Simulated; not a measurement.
# NaGdS2 (NaFeO2 type): a single-point run

Wanted: a converged single-point run for NaGdS2 (NaFeO2 type), and a check of what comes out. The structure is shown as the input types it.

Computed with an electronic-structure code (DFT PBE, scalar-relativistic, plane waves, PAW, unless a step's input says otherwise).

## (1) Starting point

Symmetry: R-3m, No. 166, trigonal system. The conventional cell has a = 4.036 Å, b = 4.036 Å, c = 20.024 Å, α = 90.00°, β = 90.00°, γ = 120.00°. Na (site symmetry -3m) is surrounded by 6 S at 2.95 Å. Gd (site symmetry -3m) is surrounded by 6 S at 2.78 Å. Around S (site symmetry 3m) lie 3 Gd at 2.78 Å and 3 Na at 2.95 Å.

As a file:

```
CELL_PARAMETERS angstrom
2.01779 1.16497 6.67475
-2.01779 1.16497 6.67475
0.00000 -2.32994 6.67475
ATOMIC_POSITIONS crystal
Na 0.50000 0.50000 0.50000
Gd 0.00000 0.00000 0.00000
S 0.25736 0.25736 0.25736
S 0.74264 0.74264 0.74264
```

## (2) The run

input.yaml reads:

```yaml
crystal:
  lattice:
    - [2.01778796171, 1.164970422878, 6.674746615297]
    - [-2.01778796171, 1.164970422878, 6.674746615297]
    - [0.0, -2.329940845705, 6.674746615306]
  atoms:
    - { symbol: Na, position: [0.5, 0.5, 0.5] }
    - { symbol: Gd, position: [0.0, 0.0, 0.0], spin: 7.0 }
    - { symbol: S, position: [0.2573576169, 0.2573576169, 0.2573576169] }
    - { symbol: S, position: [0.7426423831, 0.7426423831, 0.7426423831] }
basis:
  ecutwfc: 420
  ecutrho_ratio: 4
kpoints:
  mp_grid: { grid: [10, 10, 10] }
hamiltonian:
  xc: pbe
scf:
  occupations: { method: gaussian, width: 0.05 }
  convergence: { dr2_threshold: 1.0e-16 }
  max_iter: 60
output:
  forces: true
  stress: true
magnetization:
  spin_polarized: true
```

Started as:

```
$ dft run input.yaml --threads 2 --pin off --max-ram 2662MiB --backend cpu --events-out ev --progress --plain --runs-dir out
```

What happens when this is run?

The program finished normally. Convergence says nothing about whether the input makes sense.

In the input, scf.convergence.dr2_threshold is 1.0e-16. What could go wrong: threshold needlessly tight. Once met, so tight a threshold does no harm; it costs cycles.

The test: delete scf.convergence.dr2_threshold (the default then holds).

Time and hardware: of two timed runs behind this (inputs of 4 atoms), the shorter took 64 s of wall time and the longer 2.2 min, on 2 threads of Arm Neoverse N1. The hosts were shared, and the program was a development build.
